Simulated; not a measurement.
Structure optimisation: osmium, bcc

All numbers below come from an electronic-structure code, DFT, RPBE, plane waves (420 eV) with PAW, scalar-relativistic. The PAW files were generated under PBE, with cores re-solved for the functional.

k-point mesh 14×14×14, Fermi-Dirac smearing 0.1 eV, no spin polarisation. Cell and atoms relax.

Starting structure:

```yaml
crystal:
  lattice:
    - [-1.5179840853, 1.5179840853, 1.5179840853]
    - [1.5179840853, -1.5179840853, 1.5179840853]
    - [1.5179840853, 1.5179840853, -1.5179840853]
  atoms:
    - { symbol: Os, position: [0.0, 0.0, 0.0] }
hamiltonian:
  xc: rpbe
  pseudopotentials:
    kind: paw
    paw:
      Os: "pseudopotentials/Os.paw"
basis:
  ecutwfc: 420
  fft_grid_basis: typed
kpoints:
  mp_grid: { grid: [14, 14, 14], shift: [0, 0, 0] }
magnetization:
  spin_polarized: false
scf:
  occupations: { method: fermi_dirac, width: 0.1 }
relax:
  max_steps: 60
  f_tol: 0.01
  cell: {}
```

Problem. The pressure at the start is 26.3 GPa. By how much does the volume change?

Solution. From 13.99 to 14.95 Å³ per atom, 6.9 %. The final cell has a = 3.104 Å.

Problem. How much energy does the relaxation gain?

Solution. 74.0 meV per atom.

Run time: the RPBE relaxation behind this took 7.1 s of wall time on 2 threads (processor not recorded). The program was a development build.
